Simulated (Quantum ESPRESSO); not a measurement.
# GaF (P4/mmm) in Quantum ESPRESSO: notebook

One crystal, GaF, is run at these levels: PBE, RPBE; tasks: single point, relaxation of cell and atoms.

Program: Quantum ESPRESSO 7.5. These are calculated values, not measurements. Logs are shortened: lines on timing, memory, paths and dates and some standing lists are left out, and cuts for length are marked.

### 1 The crystal as given

Symmetry: P4/mmm, No. 123, tetragonal system. Conventional cell: a = 2.888 Å, b = 2.888 Å, c = 3.916 Å, α = 90.00°, β = 90.00°, γ = 90.00°. Around Ga (site symmetry 4/mmm) lie 8 F at 2.83 Å and 4 Ga at 2.89 Å. F (site symmetry 4/mmm) has 8 Ga at 2.83 Å and 4 F at 2.89 Å as nearest neighbours.

The cell was built by a generator and needn't be a form met in nature.

### 2 Single point, PBE

Input file run.py:

```python
import numpy as np
from ase.calculators.espresso import Espresso, EspressoProfile
from ase.io import read

atoms = read('GaF.cif')

input_data = {
    'control': {'calculation': 'scf', 'prefix': 'pwscf', 'outdir': './tmp', 'tprnfor': True, 'tstress': True, 'disk_io': 'nowf'},
    'system': {'ecutwfc': 70.0, 'ecutrho': 560.0, 'nbnd': 16, 'occupations': 'smearing', 'smearing': 'fd', 'degauss': 0.00367493},
    'electrons': {'conv_thr': 4e-10, 'electron_maxstep': 120, 'mixing_beta': 0.5},
}
pseudopotentials = {'F': 'f_pbe_v1.4.uspp.F.UPF', 'Ga': 'Ga.pbe-dn-kjpaw_psl.1.0.0.UPF'}
profile = EspressoProfile(command='pw.x', pseudo_dir='pseudo')
dft = Espresso(profile=profile, input_data=input_data, pseudopotentials=pseudopotentials, kpts=(9, 9, 7), koffset=(0, 0, 0))
atoms.calc = dft

print(f'energy {atoms.get_potential_energy():.8f} eV')
print('forces (eV/A)')
print(np.round(atoms.get_forces(), 6))
print('stress (eV/A^3, Voigt)')
print(np.round(atoms.get_stress(), 8))
print(f'Fermi level {dft.get_fermi_level():.4f} eV')
```

Input file GaF.cif:

```cif
data_GaF
_cell_length_a 2.88765510
_cell_length_b 2.88765510
_cell_length_c 3.91613090
_cell_angle_alpha 90.00000000
_cell_angle_beta 90.00000000
_cell_angle_gamma 90.00000000
_space_group_name_H-M_alt 'P1'
_space_group_name_Hall 'P 1'
_space_group_IT_number 1
loop_
_space_group_symop_operation_xyz
'x,y,z'
loop_
_atom_site_label
_atom_site_type_symbol
_atom_site_symmetry_multiplicity
_atom_site_Wyckoff_symbol
_atom_site_fract_x
_atom_site_fract_y
_atom_site_fract_z
_atom_site_occupancy
Ga1 Ga 1 a 0.0000000000 0.0000000000 0.0000000000 1
F1 F 1 a 0.5000000000 0.5000000000 0.5000000000 1
```

Potentials or basis: SSSP 1.3 efficiency PBE.

Started as:

```bash
OMP_NUM_THREADS=1 python run.py
```

Log:

```text
energy -4443.13859901 eV
forces (eV/A)
[[0. 0. 0.]
 [0. 0. 0.]]
stress (eV/A^3, Voigt)
[-0.00779424 -0.00779424  0.0878585  -0.         -0.         -0.        ]
Fermi level 5.0841 eV
```

espresso.pwi:

```text
&CONTROL
   calculation      = 'scf'
   tstress          = .true.
   tprnfor          = .true.
   outdir           = './tmp'
   prefix           = 'pwscf'
   disk_io          = 'nowf'
   pseudo_dir       = 'pseudo'
/
&SYSTEM
   nbnd             = 16
   ecutwfc          = 70.0
   ecutrho          = 560.0
   occupations      = 'smearing'
   degauss          = 0.00367493
   smearing         = 'fd'
   ntyp             = 2
   nat              = 2
   ibrav            = 0
/
&ELECTRONS
   electron_maxstep = 120
   conv_thr         = 4e-10
   mixing_beta      = 0.5
/
&IONS
/
&CELL
/
&FCP
/
&RISM
/
ATOMIC_SPECIES
Ga 69.723 Ga.pbe-dn-kjpaw_psl.1.0.0.UPF
F 18.998403163 f_pbe_v1.4.uspp.F.UPF

K_POINTS automatic
9 9 7  0 0 0

CELL_PARAMETERS angstrom
2.88765510000000 0.00000000000000 0.00000000000000
0.00000000000000 2.88765510000000 0.00000000000000
0.00000000000000 0.00000000000000 3.91613090000000

ATOMIC_POSITIONS angstrom
Ga 0.0000000000 0.0000000000 0.0000000000  
F 1.4438275500 1.4438275500 1.9580654500
```

espresso.pwo:

```text
This program is part of the open-source Quantum ESPRESSO suite
     for quantum simulation of materials; please cite
         "P. Giannozzi et al., J. Phys.:Condens. Matter 21 395502 (2009);
         "P. Giannozzi et al., J. Phys.:Condens. Matter 29 465901 (2017);
         "P. Giannozzi et al., J. Chem. Phys. 152 154105 (2020);
     in publications or presentations arising from this work. More details at

Warning: card &CELL ignored
Warning: card &FCP ignored
Warning: card &RISM ignored

     file Ga.pbe-dn-kjpaw_psl.1.0.0.UPF: wavefunction(s)  4S renormalized
     Message from routine setup:
     using ibrav=0 with symmetry is DISCOURAGED, use correct ibrav instead

     G-vector sticks info
     --------------------
     sticks:   dense  smooth     PW     G-vecs:    dense   smooth      PW
     Sum        1321     665    193                49351    17455    2845

     Using Slab Decomposition

     bravais-lattice index     =            0
     lattice parameter (alat)  =       5.4569  a.u.
     unit-cell volume          =     220.3659 (a.u.)^3
     number of atoms/cell      =            2
     number of atomic types    =            2
     number of electrons       =        20.00
     number of Kohn-Sham states=           16
     kinetic-energy cutoff     =      70.0000  Ry
     charge density cutoff     =     560.0000  Ry
     scf convergence threshold =      4.0E-10
     mixing beta               =       0.5000
     number of iterations used =            8  plain     mixing
     Exchange-correlation=  SLA  PW   PBX  PBC
                           (   1   4   3   4   0   0   0)

     celldm(1)=   5.456877  celldm(2)=   0.000000  celldm(3)=   0.000000
     celldm(4)=   0.000000  celldm(5)=   0.000000  celldm(6)=   0.000000

     crystal axes: (cart. coord. in units of alat)
               a(1) = (   1.000000   0.000000   0.000000 )
               a(2) = (   0.000000   1.000000   0.000000 )
               a(3) = (   0.000000   0.000000   1.356163 )

     reciprocal axes: (cart. coord. in units 2 pi/alat)
               b(1) = (  1.000000  0.000000  0.000000 )
               b(2) = (  0.000000  1.000000  0.000000 )
               b(3) = (  0.000000  0.000000  0.737375 )

     PseudoPot. # 1 for Ga read from file:
     Ga.pbe-dn-kjpaw_psl.1.0.0.UPF
     Pseudo is Projector augmented-wave + core cor, Zval = 13.0
     Generated using "atomic" code by A. Dal Corso  v.5.1
     Shape of augmentation charge: PSQ
     Using radial grid of 1205 points,  6 beta functions with:
                l(1) =   0
                l(2) =   0
                l(3) =   1
                l(4) =   1
                l(5) =   2
                l(6) =   2
     Q(r) pseudized with 0 coefficients

     PseudoPot. # 2 for F  read from file:
     f_pbe_v1.4.uspp.F.UPF
     Pseudo is Ultrasoft, Zval =  7.0
     Generated by new atomic code, or converted to UPF format
     Using radial grid of  799 points,  4 beta functions with:
                l(1) =   0
                l(2) =   0
                l(3) =   1
                l(4) =   1
     Q(r) pseudized with  8 coefficients,  rinner =    0.950   0.950   0.950

     atomic species   valence    mass     pseudopotential
     Ga               13.00    69.72300     Ga( 1.00)
     F                 7.00    18.99840     F ( 1.00)

     16 Sym. Ops., with inversion, found

   Cartesian axes

     site n.     atom                  positions (alat units)
         1        Ga     tau(   1) = (   0.0000000   0.0000000   0.0000000  )
         2        F      tau(   2) = (   0.5000000   0.5000000   0.6780815  )

     number of k points=    60  Fermi-Dirac smearing, width (Ry)=  0.0037
                       cart. coord. in units 2pi/alat
        k(    1) = (   0.0000000   0.0000000   0.0000000), wk =   0.0035273
        k(    2) = (   0.0000000   0.0000000   0.1053392), wk =   0.0070547
        k(    3) = (   0.0000000   0.0000000   0.2106784), wk =   0.0070547
        k(    4) = (   0.0000000   0.0000000   0.3160176), wk =   0.0070547
        k(    5) = (   0.0000000   0.1111111   0.0000000), wk =   0.0141093
        k(    6) = (   0.0000000   0.1111111   0.1053392), wk =   0.0282187
[... 52 lines left out ...]
        k(   59) = (   0.4444444   0.4444444   0.2106784), wk =   0.0282187
        k(   60) = (   0.4444444   0.4444444   0.3160176), wk =   0.0282187

     Dense  grid:    49351 G-vectors     FFT dimensions: (  45,  45,  60)

     Smooth grid:    17455 G-vectors     FFT dimensions: (  30,  30,  40)

     Initial potential from superposition of free atoms

     starting charge      19.9970, renormalised to      20.0000
     Starting wfcs are   13 randomized atomic wfcs +    3 random wfcs

     Self-consistent Calculation

     iteration #  1     ecut=    70.00 Ry     beta= 0.50
     Davidson diagonalization with overlap
     ethr =  1.00E-02,  avg # of iterations =  6.9

     total energy              =    -326.44155918 Ry
     estimated scf accuracy    <       0.31456978 Ry

     iteration #  2     ecut=    70.00 Ry     beta= 0.50
     Davidson diagonalization with overlap
     ethr =  1.57E-03,  avg # of iterations =  2.0

     total energy              =    -326.50614298 Ry
     estimated scf accuracy    <       0.26003261 Ry

     iteration #  3     ecut=    70.00 Ry     beta= 0.50
     Davidson diagonalization with overlap
     ethr =  1.30E-03,  avg # of iterations =  2.0

     total energy              =    -326.55752242 Ry
     estimated scf accuracy    <       0.00956290 Ry

     iteration #  4     ecut=    70.00 Ry     beta= 0.50
     Davidson diagonalization with overlap
     c_bands:  1 eigenvalues not converged
     ethr =  4.78E-05,  avg # of iterations =  8.9

     total energy              =    -326.56256488 Ry
     estimated scf accuracy    <       0.00920923 Ry

     iteration #  5     ecut=    70.00 Ry     beta= 0.50
     Davidson diagonalization with overlap
     ethr =  4.60E-05,  avg # of iterations =  1.8

     total energy              =    -326.56448352 Ry
     estimated scf accuracy    <       0.00029658 Ry

     iteration #  6     ecut=    70.00 Ry     beta= 0.50
     Davidson diagonalization with overlap
     c_bands:  2 eigenvalues not converged
     ethr =  1.48E-06,  avg # of iterations =  7.1

     total energy              =    -326.56468444 Ry
     estimated scf accuracy    <       0.00006842 Ry

     iteration #  7     ecut=    70.00 Ry     beta= 0.50
     Davidson diagonalization with overlap
     ethr =  3.42E-07,  avg # of iterations =  2.7

     total energy              =    -326.56468122 Ry
     estimated scf accuracy    <       0.00002453 Ry

     iteration #  8     ecut=    70.00 Ry     beta= 0.50
     Davidson diagonalization with overlap
     ethr =  1.23E-07,  avg # of iterations =  3.4

     total energy              =    -326.56469008 Ry
     estimated scf accuracy    <       0.00000625 Ry
[... 19 lines left out ...]
     total energy              =    -326.56469225 Ry
     estimated scf accuracy    <          2.6E-09 Ry

     iteration # 12     ecut=    70.00 Ry     beta= 0.50
     Davidson diagonalization with overlap
     ethr =  1.28E-11,  avg # of iterations =  6.1

     total energy              =    -326.56469226 Ry
     estimated scf accuracy    <          7.0E-10 Ry

     iteration # 13     ecut=    70.00 Ry     beta= 0.50
     Davidson diagonalization with overlap
     ethr =  3.52E-12,  avg # of iterations =  3.5

     End of self-consistent calculation

          k = 0.0000 0.0000 0.0000 (  2187 PWs)   bands (ev):

   -16.2891  -9.4213  -9.2809  -9.1162  -9.1162  -9.0970  -1.4990   1.4488
     3.0798   3.0798  10.6371  14.2025  15.2390  15.2390  17.3137  22.0984

          k = 0.0000 0.0000 0.1053 (  2183 PWs)   bands (ev):

   -16.2807  -9.4211  -9.2785  -9.1172  -9.1172  -9.0970  -1.7609   1.8875
     3.0931   3.0931   9.7094  15.1823  15.1823  15.3236  17.4525  22.3809

          k = 0.0000 0.0000 0.2107 (  2172 PWs)   bands (ev):

   -16.2616  -9.4206  -9.2731  -9.1195  -9.1195  -9.0969  -2.2119   2.8507
     3.1233   3.1233   8.1696  15.0555  15.0555  17.4591  17.8281  22.9468

          k = 0.0000 0.0000 0.3160 (  2180 PWs)   bands (ev):

   -16.2462  -9.4202  -9.2689  -9.1213  -9.1213  -9.0969  -2.4999   3.1477
     3.1477   3.8092   6.9164  14.9548  14.9548  18.2415  19.7682  22.0119
[... 268 lines left out ...]
   -15.8717  -9.2996  -9.2064  -9.2059  -9.1110  -9.0256   1.4299   1.6054
     2.3903   4.8345   7.7178   7.8411  12.6120  13.4914  18.6090  18.7551

          k = 0.4444 0.4444 0.2107 (  2176 PWs)   bands (ev):

   -15.8635  -9.3087  -9.2118  -9.2112  -9.1030  -9.0255   1.6408   1.7781
     2.2335   4.8863   7.3103   7.7465  11.3667  14.0098  18.5317  18.5686

          k = 0.4444 0.4444 0.3160 (  2177 PWs)   bands (ev):

   -15.8569  -9.3160  -9.2165  -9.2152  -9.0967  -9.0254   1.8573   1.9310
     2.0896   4.8787   6.9802   7.7782  10.4573  14.5192  18.3712  18.5453

     the Fermi energy is     5.0841 ev

!    total energy              =    -326.56469226 Ry
     estimated scf accuracy    <          1.1E-10 Ry
     smearing contrib. (-TS)   =      -0.00004032 Ry
     internal energy E=F+TS    =    -326.56465194 Ry

     The total energy is F=E-TS. E is the sum of the following terms:
     one-electron contribution =    -118.98480382 Ry
     hartree contribution      =      76.80254115 Ry
     xc contribution           =     -47.32261838 Ry
     ewald contribution        =    -125.99801938 Ry
     one-center paw contrib.   =    -111.06175151 Ry

     convergence has been achieved in  13 iterations

     Forces acting on atoms (cartesian axes, Ry/au):

     atom    1 type  1   force =     0.00000000    0.00000000    0.00000000
     atom    2 type  2   force =     0.00000000    0.00000000    0.00000000

     Total force =     0.000000     Total SCF correction =     0.000000

     Computing stress (Cartesian axis) and pressure

          total   stress  (Ry/bohr**3)                   (kbar)     P=      -38.60
   0.00008489   0.00000000   0.00000000           12.49        0.00        0.00
   0.00000000   0.00008489   0.00000000            0.00       12.49        0.00
   0.00000000   0.00000000  -0.00095690            0.00        0.00     -140.76

=------------------------------------------------------------------------------=
   JOB DONE.
=------------------------------------------------------------------------------=
```

It took 35 s on 1 thread of Intel Xeon Platinum 8488C (Sapphire Rapids), shared host; peak memory 0.26 GiB.

What came out:

```yaml
Free_energy: -4443.1390 eV
Pressure: -3.9 GPa
Band_gap_on_the_k_mesh: 0.32 eV, indirect (least direct gap 1.57 eV)
```

Stress tensor (GPa, compression positive):
```
  1.25   0.00   0.00
  0.00   1.25   0.00
  0.00   0.00 -14.08
```

Caveat: an odd mesh through Γ misses points on the zone boundary, where band edges often lie.

(Continued in part 2 of 2.)
